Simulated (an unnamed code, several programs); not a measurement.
In₂SbAs as one 4-atom ordering (R3m) on the zincblende lattice, relaxed with PBE in the unnamed code (plane waves, PAW): the symmetry is R3m (No. 160, trigonal); a = 4.539 Å, c = 22.223 Å in the conventional setting, 33.04 Å³ an atom. As has 4 In at 2.68–2.74 Å; Sb has 4 In at 2.82–2.87 Å; In has 3 As at 2.74 Å and 1 Sb at 2.87 Å; In has 1 As at 2.68 Å and 3 Sb at 2.82 Å. The cell was then scaled with its shape and fractional coordinates held, which makes it stiffer than a relaxed compression. These are computed values for a spin-unpolarised cell that may be hypothetical; none is a measurement.

```
V (Å³/atom)  E (meV/atom)
     31.060         17.29
     33.043          0.00
     34.034          3.71
     35.026         13.89
```

(1) Pass a cubic E = c₀ + c₁u + c₂u² + c₃u³, with u = V − 33.291 Å³, through these points.

(2) Where is the minimum, and what bulk modulus follows?

(3) Predict the energy and the pressure at the withheld volume, 32.052 Å³.

Answers

(1) c₀ = 0.25, c₁ = +1.963, c₂ = 3.795, c₃ = -0.2278 (meV and Å³).

(2) dE/du = 0 at u = -0.253, so V₀ = 33.04 Å³. B = V₀ d²E/dV² = 33.04 × (2c₂ + 6c₃u) = 33.04 × 7.936 = 262 meV/Å³, and 1 meV/Å³ is 0.16022 GPa: 42 GPa. A third-order Birch-Murnaghan fit to all five points gives 33.04 Å³ and 42 GPa.

(3) With u = -1.239: E ≈ 4.08 meV and P = −dE/dV ≈ +1.36 GPa. The run gives 4.04 meV and, from its stress, +1.35 GPa.

Cost: 5 of the runs behind this (PBE single point; inputs of 4 atoms) needed 6.8 to 8.3 s of wall time each (median 8 s), on 2 threads of Arm Neoverse V1. Launch command: `dft run input.yaml --threads 2 --pin off --max-ram 2764MiB --backend cpu --events-out ev --progress --plain --runs-dir out`. The hosts were shared, and the unnamed code was a development build.
